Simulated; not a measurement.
All numbers below come from an electronic-structure code, DFT PBE, scalar-relativistic, plane waves, PAW. All cells share a 420 eV cutoff and Γ-centred k meshes spaced about 0.3 Å⁻¹ or finer (0.25 for metals, 2π included). No spin polarisation in the final relaxations.

All energies are static (0 K, no zero-point motion). All come from trial cells, and lower structures may exist.

Question: These unrelaxed guesses for In2Ga3As3 are each relaxed within their symmetry. Order them by the energy at which they end, lowest first.
A.

Space group P-4m2 (No. 115). a = 4.080 Å, b = 4.080 Å, c = 10.600 Å, α = 90.00°, β = 90.00°, γ = 90.00°
| atom | site | symmetry | x | y | z |
| --- | --- | --- | --- | --- | --- |
| In | 2g | 2mm. | 0.5000 | 0.0000 | 0.8750 |
| Ga | 2g | 2mm. | 0.0000 | 0.5000 | 0.6250 |
| Ga | 1d | -4m2 | 0.0000 | 0.0000 | 0.5000 |
| As | 2f | 2mm. | 0.5000 | 0.5000 | 0.7500 |
| As | 1a | -4m2 | 0.0000 | 0.0000 | 0.0000 |

B.

Space group P-4m2 (No. 115). a = 4.020 Å, b = 4.020 Å, c = 10.900 Å, α = 90.00°, β = 90.00°, γ = 90.00°
| atom | site | symmetry | x | y | z |
| --- | --- | --- | --- | --- | --- |
| In | 2g | 2mm. | 0.5000 | 0.0000 | 0.3750 |
| Ga | 2g | 2mm. | 0.5000 | 0.0000 | 0.8750 |
| Ga | 1d | -4m2 | 0.0000 | 0.0000 | 0.5000 |
| As | 2f | 2mm. | 0.5000 | 0.5000 | 0.7500 |
| As | 1a | -4m2 | 0.0000 | 0.0000 | 0.0000 |

Answer: B (ends in P-4m2, 0 meV/atom), A (ends in P-4m2, 36 meV/atom).

Cells relaxed within their symmetry can be saddle points. Some types were kept out of the candidates beforehand, so the set may lack a known form.

Time and hardware: 4 of the runs behind this (PBE cell relaxation; inputs of 8 atoms) took 37 s to 3.6 min of wall time each, on one thread of Intel Xeon 6975P-C (Granite Rapids). Launch command: `dft run input.yaml --threads 1 --pin off --max-ram 2560MiB --backend cpu --events-out ev --progress --plain --runs-dir out`. The hosts were shared with other jobs. The program was a development build.
